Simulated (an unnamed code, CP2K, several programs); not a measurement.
Energy against volume for AgTlS₂ as one 8-atom ordering (R3m) on the zincblende lattice, at fixed shape and fractional coordinates, computed by several methods (PBE and r2SCAN, where shown, with plane waves in the unnamed code); the cell shown is that of r2SCAN. With free coordinates or axes held, a curve is too stiff, and on another method's shape its minimum isn't the method's own volume. It is trigonal, R3m (No. 160); conventional cell a = 4.189 Å, c = 41.530 Å, 26.30 Å³ an atom. Around Ag lie 4 S at 2.46–2.61 Å; around Ag lie 4 S at 2.45–2.55 Å; around Tl lie 4 S at 2.46–2.71 Å; around Tl lie 4 S at 2.65–2.80 Å; around S lie 4 Ag at 2.45–2.46 Å; around S lie 1 Tl at 2.46 Å and 3 Ag at 2.55 Å; around S lie 4 Tl at 2.71–2.80 Å; around S lie 1 Ag at 2.61 Å and 3 Tl at 2.65 Å. (Calculated; spin-unpolarised; the phase may be known or hypothetical.) Energies count from each curve's lowest point; fits are third-order Birch-Murnaghan.

```yaml
crystal:
  lattice:
    - [2.09455, 1.20929, 13.84324]
    - [-2.09455, 1.20929, 13.84324]
    - [0.00000, -2.41858, 13.84324]
  atoms:
    - { symbol: Ag, position: [0.99047, 0.99047, 0.99047] }
    - { symbol: Ag, position: [0.25467, 0.25467, 0.25467] }
    - { symbol: Tl, position: [0.50951, 0.50951, 0.50951] }
    - { symbol: Tl, position: [0.74618, 0.74618, 0.74618] }
    - { symbol: S, position: [0.31362, 0.31362, 0.31362] }
    - { symbol: S, position: [0.56873, 0.56873, 0.56873] }
    - { symbol: S, position: [0.81358, 0.81358, 0.81358] }
    - { symbol: S, position: [0.05324, 0.05324, 0.05324] }
```

Question: PBE, on the shape of its own relaxed cell, gives

| V (Å³/atom) | E (meV/atom) |
| --- | --- |
| 25.476 | 15.72 |
| 26.289 | 3.75 |
| 27.102 | 0.00 |
| 27.915 | 3.12 |
| 28.728 | 11.96 |

What equilibrium volume and bulk modulus follow?

Answer: V₀ = 27.12 Å³ an atom and B₀ = 45 GPa.

Question: PBE/SZV (CP2K), on the shape of the cell shown, gives

| V (Å³/atom) | E (meV/atom) |
| --- | --- |
| 23.142 | 173.61 |
| 24.720 | 60.46 |
| 26.298 | 8.29 |
| 27.876 | 0.00 |
| 29.454 | 23.36 |

What equilibrium volume and bulk modulus follow?

Answer: V₀ = 27.43 Å³ an atom and B₀ = 61 GPa.

Question: r2SCAN, on the shape of its own relaxed cell, gives
```tsv
V (Å³/atom)	E (meV/atom)
24.720	17.24
25.509	4.04
26.298	0.00
27.087	3.63
27.876	13.67
```
What equilibrium volume and bulk modulus follow?

Answer: V₀ = 26.30 Å³ an atom and B₀ = 52 GPa.

light PBE (260 eV, its own mesh), on the shape of the cell shown:
```
V (Å³/atom)  E (meV/atom)
     24.194         65.50
     25.246         25.32
     26.298         12.66
     27.350          0.00
     28.402          5.60
     29.454         20.46
```
The points scatter about a smooth fit, as a low cutoff and a light mesh can make them, so no fit is quoted.

PBE/DZVP (CP2K), on the shape of the cell shown:
```
V (Å³/atom)  E (meV/atom)
     23.142        131.86
     24.720         46.79
     26.298          7.28
     27.876          0.00
     29.454         15.61
```
V₀ = 27.51 Å³ an atom and B₀ = 43 GPa.

Wall time of the runs with 8 atoms in the input, where recorded: PBE single point in the unnamed code (11 runs), 4.3 to 14 s each; r2SCAN single point in the unnamed code (5 runs), 32 to 36 s each. They ran on 2 threads of Arm Neoverse V1. The hosts were shared, and the unnamed code was a development build.
